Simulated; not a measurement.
All numbers below come from an electronic-structure code, DFT PBE, scalar-relativistic, plane waves, PAW. All cells share a 420 eV cutoff and Γ-centred k meshes spaced about 0.3 Å⁻¹ or finer (0.25 for metals, 2π included). No spin polarisation.

Temperature and zero-point effects are left out.

Compare these two cells of Ta2PbO3, each relaxed at this level.

A.

```xyz
6
Lattice="2.9617 0.0000 0.0000 0.0000 3.3996 4.5922 0.0000 -3.3996 4.5922" Properties=species:S:1:pos:R:3 pbc="T T T"
Ta    0.0000    0.0000    8.6982
Ta    1.4808    0.0000    5.0747
Pb    1.4808    0.0000    2.0703
O     1.4808    0.0000    7.1112
O     0.0000   -1.4005    4.5956
O     0.0000    1.4005    4.5956
```

B.

```xyz
6
Lattice="3.4597 0.0000 0.0000 -1.7298 2.9961 0.0000 0.0000 0.0000 8.7702" Properties=species:S:1:pos:R:3 pbc="T T T"
Ta    0.0000    1.9974    3.0576
Ta    0.0000    1.9974    5.7126
Pb    0.0000    0.0000    0.0000
O     1.7298    0.9987    2.7894
O     1.7298    0.9987    5.9808
O     0.0000    0.0000    4.3851
```

**Question.** Which would you expect to be lower, and how large is the difference?

**Answer.** B is lower, by 7 meV/atom. A has space group Amm2 (No. 38), 15.4 Å³/atom and no gap on its mesh; B has space group P-6m2 (No. 187), 15.2 Å³/atom and no gap. Counting O atoms around Pb and Ta (those within 1.25 times the shortest such distance or 1.15 times the sum of covalent radii; a plus sign parts nearer from farther groups; the shortest distance is added where it is long for a bond; a slash parts the counts of unlike sites), A has Ta 4/5, Pb 10 from 3.2 Å and B has Ta 3+3, Pb 6 from 3.4 Å. In A, around Ta on its first site lie 4 O at 2.06–2.17 Å, 2 Pb at 2.95 Å and 2 Ta at 2.96 Å; Pb is surrounded by 3 Ta at 2.95–3.00 Å, 2 Pb at 2.96 Å and 10 O at 3.23–3.43 Å; around O on a site of symmetry mm2 lie 1 Ta at 2.04 Å, 2 Ta at 2.17 Å, 2 O at 2.96 Å, 8 O at 3.24 Å and 2 Pb at 3.43 Å; 2 more sites not described. In B, Ta is surrounded by 3 O at 2.02 Å, 3 O at 2.40 Å, 1 Ta at 2.66 Å, 6 Ta at 3.46 Å, 3 O at 3.54 Å and 3 Pb at 3.65 Å; Pb is surrounded by 6 O at 3.43 Å, 6 Pb at 3.46 Å and 6 Ta at 3.65 Å; O on a site of symmetry 3m is surrounded by 3 Ta at 2.02 Å, 3 O at 2.56 Å, 1 O at 3.19 Å and 3 Pb at 3.43 Å; 1 more site not described. Both come from trial cells of a structure search, whose lowest cell (Pm, 14.7 Å³/atom) lies 134 meV/atom below the lower of the two.

The k mesh leaves some 4 meV/atom of noise in the energy of each metallic cell. These runs have no spin–orbit coupling, which can matter for Pb and Ta. Trial moments fell under 0.15 μB along the way in Amm2 and P-6m2; another start might hold them. With atoms moved at random, B (by 134 meV/atom) fell into a lower structure. A had no clear such test and can be a saddle point. Some structure types and database cells were kept out of the candidates from the start, so a known form may be missing.

Wall time of the runs, where recorded: PBE single point (4 runs, 6 atoms), 4.4 to 13 s each; PBE cell relaxation (3 runs, 6 to 12 atoms), 45 s to 5.6 min each. They ran on one thread of AMD EPYC 9R45 (Zen 5). Launch command: `dft run input.yaml --threads 1 --pin off --max-ram 2560MiB --backend cpu --events-out ev --progress --plain --runs-dir out`. The times give a sense of scale, and aren't a controlled comparison. The hosts were shared, so the times are rough. The program was a development build.
